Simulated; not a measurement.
## MgSe under changes of volume

One of the cells (20.496 Å³/atom); the others are scaled copies at fixed shape and fractional positions:

```
CELL_PARAMETERS angstrom
3.44798 0.00000 0.00000
0.00000 3.44798 0.00000
0.00000 0.00000 3.44798
ATOMIC_POSITIONS crystal
Mg 0.00000 0.00000 0.00000
Se 0.50000 0.50000 0.50000
```

The cell was built by a generator and needn't be a form met in nature.

```yaml
Program: an electronic-structure code
Functional: PBE
Potentials_or_basis: built-in PAW soft_1
Cutoff: "420 eV (not typed: the program's choice for these potentials)"
k_mesh: 8 × 8 × 8
Occupations: fermi-dirac, width 0.05 eV
Spin: no spin polarisation
```

```csv
volume (Å³/atom),energy over the lowest point (meV/atom),pressure (GPa)
19.266,14.17,3.9
19.676,6.03,2.5
20.086,?,?
20.496,0.00,0.0
20.906,1.47,-1.1
21.316,5.60,-2.1
21.726,12.14,-3.0
```

Task: What does the run at 20.086 Å³/atom give?

Result: Energy over the lowest point 1.45 meV/atom; pressure 1.2 GPa.

Worked out: A Birch-Murnaghan fit of order 3 (a polynomial in V^(-2/3)) to the other rows has its minimum at 20.49 Å³/atom with B0 = V·E''(V) = 57 GPa and B' = 3.7. It gives 1.42 meV/atom at 20.086 Å³/atom, against the run's 1.45, and -dE/dV = 1.2 GPa, against 1.2.

Energies are extrapolated to zero smearing.

Timing: 7 timed runs behind this (PBE single point; inputs of 2 atoms) took 0.95 to 1.2 s of wall time each (median 0.98 s), on 2 threads of Arm Neoverse V1. Launch command: `dft run input.yaml --threads 2 --pin off --max-ram 5632MiB --backend cpu --events-out ev --progress --plain --runs-dir out`. The hosts were shared with other jobs. The program was a development build.
